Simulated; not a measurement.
Input and command of a calculation (plane waves; scalar-relativistic PAW potentials unless the input names others):

```yaml
crystal:
  lattice:
    - [4.8970370183, 0.0, 0.0]
    - [-2.4485185092, 4.2409584611, 0.0]
    - [0.0, 0.0, 28.0]
  atoms:
    - { symbol: La, position: [0.3333333333, 0.6666666667, 0.5000024249] }
    - { symbol: P, position: [0.6666666667, 0.3333333333, 0.4999975751] }
  periodic: [true, true, false]
basis:
  ecutwfc: 420
  ecutrho_ratio: 9
kpoints:
  mp_grid: { grid: [9, 9, 1] }
hamiltonian:
  xc: pbe
  dispersion: d3bj
scf:
  occupations: { method: gaussian, width: 0.02 }
output:
  forces: true
  eigenvalues: true
  stress: true
relax:
  adjacent_minimum: "off"
  f_tol: 0.01
  max_steps: 40
```

```bash
dft run input.yaml --threads 2 --pin off --max-ram 5632MiB --backend cpu --events-out ev --progress --plain --runs-dir out
```

Abridged log:
```
Warning: the atoms were moved onto the symmetric positions of the space group found under crystal.symmetry.tolerance 1.0e-5 (fractional; ...
Warning: output.stress: scf.convergence.dr2_threshold = 1e-7 eV (the SCF's general default) is looser than the 2e-10 eV advised for a printed stress (1e-10 eV for each atom of the cell: 2). ...
Basis set: ecut = 420 eV, 11379 PW (Γ), exchange–correlation on 100×100×576 points (8 copies of the dense FFT grid, shifted against one another)
Bands: 12, of which v1, the nominal top of the filled ones, is band 8 counted from 1 (7 counted from 0)
Symmetry: 12 space group operations
k-points: 12 of 81 (time reversal used)
SCF iter   1: F=—  HF=-7007.015088 eV  |F-HF|=—  |Δ(HF+E_count)|=         —  Δρ=1.23e-3  dr2=1.83e-2  ethr=1.77e-3  ⟨swp⟩=8.2  Hψ=1152  notcnv=0
SCF iter   2: F=—  HF=-7007.016954 eV  |F-HF|=—  |Δ(HF+E_count)|=   1.87e-3  Δρ=6.84e-4  dr2=4.15e-3  ethr=1.14e-4  ⟨swp⟩=4.8  Hψ=476  notcnv=0
SCF iter   3: F=—  HF=-7007.017626 eV  |F-HF|=—  |Δ(HF+E_count)|=   6.72e-4  Δρ=3.26e-4  dr2=7.80e-4  ethr=2.59e-5  ⟨swp⟩=4.6  Hψ=308  notcnv=0
SCF iter   4: F=—  HF=-7007.018779 eV  |F-HF|=—  |Δ(HF+E_count)|=   1.15e-3  Δρ=7.14e-5  dr2=5.10e-5  ethr=4.88e-6  ⟨swp⟩=2.9  Hψ=291  notcnv=0
SCF iter   5: F=—  HF=-7007.018800 eV  |F-HF|=—  |Δ(HF+E_count)|=   2.13e-5  Δρ=2.11e-5  dr2=3.06e-6  ethr=3.19e-7  ⟨swp⟩=2.8  Hψ=216  notcnv=0
SCF iter   6: F=—  HF=-7007.018805 eV  |F-HF|=—  |Δ(HF+E_count)|=   4.38e-6  Δρ=1.04e-5  dr2=1.19e-6  ethr=1.91e-8  ⟨swp⟩=3.0  Hψ=268  notcnv=0
SCF iter   7: F=-7007.018804 eV  HF=-7007.018804 eV  |F-HF|=2.44e-8  |Δ(HF+E_count)|=   2.36e-7  Δρ=1.98e-6  dr2=4.74e-8  ethr=6.25e-10  ⟨swp⟩=9.1  Hψ=1050  notcnv=0
SCF 1 converged in 7 iterations: F = -7007.018804 eV  dr2 = 4.74e-8
relax step   1: F+E_penalty+E_count = -7007.01880426 eV  Δ(F+E_penalty+E_count) = +0.000e0 eV  max|allowed force component| = 4.626e-17 eV/Å  Δτ_max = 0.0000 Å  (7 SCF iters, accepted)
SCF converged after 7 iterations
Free energy (F): -7007.018804 eV
Harris-Foulkes:  -7007.018804 eV  (|F-HF|=2.44e-8)
Internal energy: -7007.018804 eV  (E = F + TS)
E sigma→0 (E₀):  -7007.018804 eV
Fermi energy:    -3.049944 eV
  E_disp       = -0.230857  (pairwise vdW)
--- Forces (eV/Å), atoms counted from 1 ---
  atom   1  La     0.00000000     0.00000000     0.00000000
  atom   2  P      0.00000000     0.00000000     0.00000000
--- 2D stress c σ (N/m, compression-positive) ---
       -1.303267       0.000000       0.000000
        0.000000      -1.303267       0.000000
        0.000000       0.000000       0.000000
  P = ½ c Tr σ = -1.3033 N/m
--- Relaxed structure (1 steps of the walk, 1 accepted, 0 SCFs on fresh bases) ---
  F+E_penalty+E_count = -7007.01880426 eV   max|allowed force component| = 4.626e-17 eV/Å
  cell:  # Å, volume = 581.5077 Å³
    - [4.89703701, 0.0, 0.0]
    - [-2.44851850, 4.24095846, 0.0]
    - [0.0, 0.0, 28.0]
  atoms:
    - { symbol: La, position: [0.33333333, 0.66666666, 0.5] }
    - { symbol: P, position: [0.66666666, 0.33333333, 0.5] }
```

Apart from outputs and empty bands, the input differs from a reference run on usual settings in basis.ecutrho_ratio: left out → 9. The reference, at the same start, gave largest force 0.000 eV/Å, gap on the mesh 1.28 eV. This run converged in 7 SCF iterations with the reference's energy to 0.01 meV/atom, largest force 0.000 eV/Å, gap on the mesh 1.28 eV.

Spin-orbit coupling is left out, which matters for the bands of heavy elements. Empty f levels come out too low without a Hubbard U and can form the conduction band's edge or flat bands above it. The sheet is a generated trial structure of the honeycomb type, which may not exist.

It took 8.7 s on 2 threads of Arm Neoverse V1, on a shared host, peak memory 1 GiB.
